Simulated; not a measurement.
input.yaml

```yaml
crystal:
  lattice:
    - [-2.9041713108, 3.09232134, 1.6585930234]
    - [3.09232134, -2.9041713108, 1.6585930234]
    - [3.0741715188, 3.0741715188, -1.3139959003]
  atoms:
    - { symbol: Hg, position: [0.0065182304, 0.9934817696, 1.0] }
    - { symbol: Hg, position: [0.7434817696, 0.2565182304, 0.5] }
hamiltonian:
  xc: pbe
  pseudopotentials:
    kind: paw
    paw:
      Hg: "pseudopotentials/Hg.paw"
basis:
  ecutwfc: 420
  fft_grid_basis: typed
kpoints:
  mp_grid: { grid: [12, 12, 8], shift: [0, 0, 0] }
magnetization:
  spin_polarized: false
scf:
  occupations: { method: fermi_dirac, width: 0.1 }
  lower_state_search: "off"
output:
  stress: true
  write_density: true
  write_potential: true
  elf: true
  volumetric_format: npy
```

Output

```
Engine: dft, x86_64-unknown-linux-gnu
Pseudopotentials: kind: paw
Pseudopotential: Hg, paw, valence charge 20, recommended cutoff 420 eV (normal) 
Functional definition: PBE
  parameter kappa = 0.804
  parameter beta = 0.06672455060314922
  exchange = pbe_x(kappa = kappa, mu = beta*pi^2/3)
  correlation = pbe_c(beta = beta)
Crystal: 2 atoms, lattice volume = 62.632 Å³
Basis set: ecut = 420 eV, 1233 PW (Γ)
Bands: 24, of which v1, the nominal top of the filled ones, is band 20 counted from 1 (19 counted from 0)
Symmetry: 4 space group operations
Space group: C2/c (ITA 15), of the structure as read, at distance tolerance 4.0e-5 Å
k-points: 320 of 1152
Non-local potential: Hg, projectors of the file, l = 0: 3, l = 1: 2, l = 2: 2, l = 3: 1
PAW form: soft (Blöchl's): semilocal exchange-correlation on the pseudo side does not see the compensation charge
PAW one-centre angular grid: Hg, 590 points (default); XC on 64 Gauss nodes
Initial density: superposition of atomic densities (neutral atoms: chi_scale 0, normalization atom), corrected by the library's trained network
Initial wavefunctions: pseudopotential atomic-orbital guess
Functional: x = pbe(κ = 0.804, μ = 0.2195149727645171), c = pbe(β = 0.06672455060314922)
SCF iter   1: F=—  HF=-27626.891040 eV  |F-HF|=—  |Δ(HF+E_count)|=         —  Δρ=8.33e-4  dr2=5.95e-4  ethr=1.77e-3  ⟨swp⟩=5.8  Hψ=29586  notcnv=0
SCF iter   2: F=—  HF=-27626.892335 eV  |F-HF|=—  |Δ(HF+E_count)|=   1.30e-3  Δρ=5.55e-4  dr2=3.20e-4  ethr=1.49e-6  ⟨swp⟩=2.9  Hψ=17094  notcnv=0
SCF iter   3: F=—  HF=-27626.892465 eV  |F-HF|=—  |Δ(HF+E_count)|=   1.30e-4  Δρ=1.79e-4  dr2=2.09e-5  ethr=7.99e-7  ⟨swp⟩=2.0  Hψ=11546  notcnv=0
SCF iter   4: F=—  HF=-27626.892483 eV  |F-HF|=—  |Δ(HF+E_count)|=   1.78e-5  Δρ=7.01e-5  dr2=3.63e-6  ethr=5.22e-8  ⟨swp⟩=2.7  Hψ=12980  notcnv=0
SCF iter   5: F=—  HF=-27626.892487 eV  |F-HF|=—  |Δ(HF+E_count)|=   4.29e-6  Δρ=2.12e-5  dr2=4.25e-7  ethr=9.08e-9  ⟨swp⟩=2.0  Hψ=11332  notcnv=0
SCF iter   6: F=-27626.892488 eV  HF=-27626.892488 eV  |F-HF|=2.06e-8  |Δ(HF+E_count)|=   3.54e-7  Δρ=6.51e-6  dr2=3.93e-8  ethr=2.50e-10  ⟨swp⟩=9.4  Hψ=52300  notcnv=0
SCF 1 converged in 6 iterations: F = -27626.892488 eV  dr2 = 3.93e-8
SCF converged after 6 iterations
Free energy (F): -27626.892488 eV
Harris-Foulkes:  -27626.892488 eV  (|F-HF|=2.06e-8)
Internal energy: -27626.876839 eV  (E = F + TS)
E sigma→0 (E₀):  -27626.884663 eV
Entropy (-TS):   -0.015649 eV (-7.825 meV/atom)
Fermi energy:    10.138704 eV
--- Per-component energies (eV) ---
  E_band       = -948.597786
  E_kinetic    = 1208.684524
  E_local      = -5961.146356  (includes V_loc(G=0)·N_el)
  E_nonlocal   = 145.280382
  E_hartree    = 2535.134049
  E_xc         = -440.357325
  E_vxc        = -523.647775  (∫ρ·V_xc dr)
  E_paw        = -19890.961317  (= ΣΔE_a)
  E_vpaw       = -888.044222  (= ΣTr[D̂ρ^β])
  E_aug_tail   = 0.001852  (compensation charges beyond the density's cutoff)
  E_ewald      = -5223.512648
  E_smearing   = -0.015649  (= −TS)
  E_closure    = 0.000000  (closes the sum)
  Σ components = -27626.892488   (vs F -27626.892488, Δ=0.00e0)
--- Stress (GPa, compression-positive) ---
       -0.667585      -0.008461       0.057807
       -0.008461      -0.667585       0.057807
        0.057807       0.057807      -0.613261
  P = ⅓ Tr σ = -0.6495 GPa (-6.495 kbar)
--- Band table (eV; the first three rows and the last of 320) ---
  k-point 0: bands = ["-104.3536", "-104.3528", "-52.8094", "-52.8072", "-52.7938", "-52.7928", "-52.7906", "-52.7903", "2.8194", "2.9926", "3.0896", "3.1931", "3.2793", "3.9654", "3.9740", "4.0107", "4.0545", "4.2846", "4.6066", "10.5370", "11.8242", "12.5055", "17.3748", "20.0966"]
  k-point 1: bands = ["-104.3536", "-104.3528", "-52.8087", "-52.8066", "-52.7942", "-52.7928", "-52.7913", "-52.7905", "2.9490", "3.0087", "3.1317", "3.2160", "3.2709", "3.9058", "3.9336", "4.0653", "4.1102", "4.2491", "4.5480", "9.3563", "12.7219", "12.9014", "17.7611", "19.3911"]
  k-point 2: bands = ["-104.3535", "-104.3529", "-52.8067", "-52.8051", "-52.7955", "-52.7934", "-52.7925", "-52.7909", "3.0507", "3.1799", "3.2203", "3.3175", "3.3936", "3.8177", "3.9000", "4.0981", "4.1795", "4.1874", "4.4144", "7.7916", "13.3380", "14.1087", "18.1040", "18.1980"]
  k-point 319: bands = ["-104.3532", "-104.3532", "-52.8099", "-52.8099", "-52.7934", "-52.7934", "-52.7890", "-52.7890", "3.1342", "3.1342", "3.2484", "3.2484", "3.8734", "3.8734", "3.9853", "3.9853", "4.0673", "4.0673", "7.3085", "7.3085", "9.1648", "9.1648", "19.6041", "19.6041"]
```

Command:

```sh
dft run input.yaml --threads 1 --pin off --max-ram 3584MiB --backend cpu --events-out ev --progress --plain --runs-dir out
```

On 1 thread of Intel(R) Xeon(R) Platinum 8259CL CPU @ 2.50GHz (Skylake/Cascade Lake) (shared host) this took about 42 s of wall time and 42 s of CPU time.
